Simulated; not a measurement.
Structure relaxation of Mg2As

These are results of DFT PBE, scalar-relativistic, plane waves, PAW, not measurements. Cutoff 420 eV, Γ-centred k mesh, Gaussian smearing, no spin polarisation in the final step.

The start puts Mg2As on the sites of a reported MgGa2 cell (P6_3/mmc, No. 194), with As in place of Mg, Mg in place of Ga, at a guessed volume.

```yaml
crystal:
  lattice:
    - [4.54534, 0.00000, 0.00000]
    - [-2.27267, 3.93638, 0.00000]
    - [0.00000, 0.00000, 7.30729]
  atoms:
    - { symbol: Mg, position: [0.33333, 0.66667, 0.45000] }
    - { symbol: Mg, position: [0.66667, 0.33333, 0.95000] }
    - { symbol: Mg, position: [0.33333, 0.66667, 0.05000] }
    - { symbol: Mg, position: [0.66667, 0.33333, 0.55000] }
    - { symbol: As, position: [0.00000, 0.00000, 0.25000] }
    - { symbol: As, position: [0.00000, 0.00000, 0.75000] }
```

Cell and atoms relax at zero pressure; the relaxation can't lower the symmetry of the start.

The zero of energy is the elements' standard structures at the same level; no fitted shifts are applied.

(1) Describe the relaxed structure.

(2) What are its volume, energy, density and gap?

Answers

(1) It keeps P6_3/mmc (No. 194), but not the shape of the type it started on. Conventional cell: a = 4.015 Å, c = 10.507 Å. Around Mg lie 3 As at 2.71 Å, 1 Mg at 2.82 Å and 3 Mg at 3.36 Å; As is coordinated by 6 Mg at 2.71 Å.

```
Mg As
1.0
     4.01466    0.00000    0.00000
    -2.00733    3.47680    0.00000
     0.00000    0.00000   10.50692
Mg As
4 2
Direct
  0.33333 0.66667 0.38424
  0.66667 0.33333 0.88424
  0.33333 0.66667 0.11576
  0.66667 0.33333 0.61576
  0.00000 0.00000 0.25000
  0.00000 0.00000 0.75000
```

(2) The volume per atom is 24.44 Å³, the density is 2.80 g/cm³ and the energy over the elements is -0.17 eV/atom. The gap on the 12×12×4 mesh is 0 eV (a metal).

The final run used a 12×12×4 mesh on its 6-atom cell and 0.10 eV smearing. The k mesh leaves about 4 meV/atom of noise in metals. Symmetry constrained the relaxation, so the result can be a saddle point.

Cost: 3 runs of about 13 core-minutes in all, on Arm Neoverse N1 (shared hosts).